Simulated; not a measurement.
Computed with DFT PBE, scalar-relativistic, plane waves, PAW. All cells share a 420 eV cutoff and Γ-centred k meshes spaced at most about 0.3 Å⁻¹ (about 0.25 or finer for metals, 2π included). No spin polarisation.

Temperature and zero-point effects are left out.

**Question.** Order these relaxed structures of Cd₄S by energy, lowest first, with the energy over the lowest of them.
A.

```xyz
5
Lattice="-3.2131 3.2131 3.2131 3.2131 -3.2131 3.2131 3.2131 3.2131 -3.2131" Properties=species:S:1:pos:R:3 pbc="T T T"
Cd    1.6066    1.6066    1.6066
Cd   -1.6066    1.6066    1.6066
Cd    1.6066    1.6066   -1.6066
Cd    1.6066   -1.6066    1.6066
S     0.0000    0.0000    0.0000
```

B.

```xyz
5
Lattice="5.9652 0.0000 0.0000 -2.9826 5.1660 0.0000 0.0000 0.0000 5.0739" Properties=species:S:1:pos:R:3 pbc="T T T"
Cd    2.9826    0.0000    0.0000
Cd   -1.4913    2.5830    0.0000
Cd    1.4913    2.5830    0.0000
Cd    0.0000    0.0000    0.0000
S     0.0000    0.0000    2.5370
```

C.

```xyz
5
Lattice="5.3092 0.0000 0.0000 0.0000 5.3092 0.0000 0.0000 0.0000 6.1927" Properties=species:S:1:pos:R:3 pbc="T T T"
Cd    0.0000    2.6546    3.0963
Cd    2.6546    0.0000    3.0963
Cd    0.0000    0.0000    1.4392
Cd    0.0000    0.0000    4.7534
S     2.6546    2.6546    3.0963
```

**Answer.** C (0 meV/atom), B (16 meV/atom), A (60 meV/atom). Forms: C P4/mmm; B P6/mmm; A Im-3m. Counting Cd atoms around S (those within 1.25 times the shortest such distance or 1.15 times the sum of covalent radii): C has S 4; B has S 2; A has S 8. All come from invented guesses. Even the lowest of the cells shown lies +0.12 eV/atom against the elements.

The k mesh leaves some 4 meV/atom of noise in the energy of each metallic cell. Cells relaxed within their symmetry can be saddle points. Some structure types and database cells were kept out of the candidates from the start, so a known form may be missing.
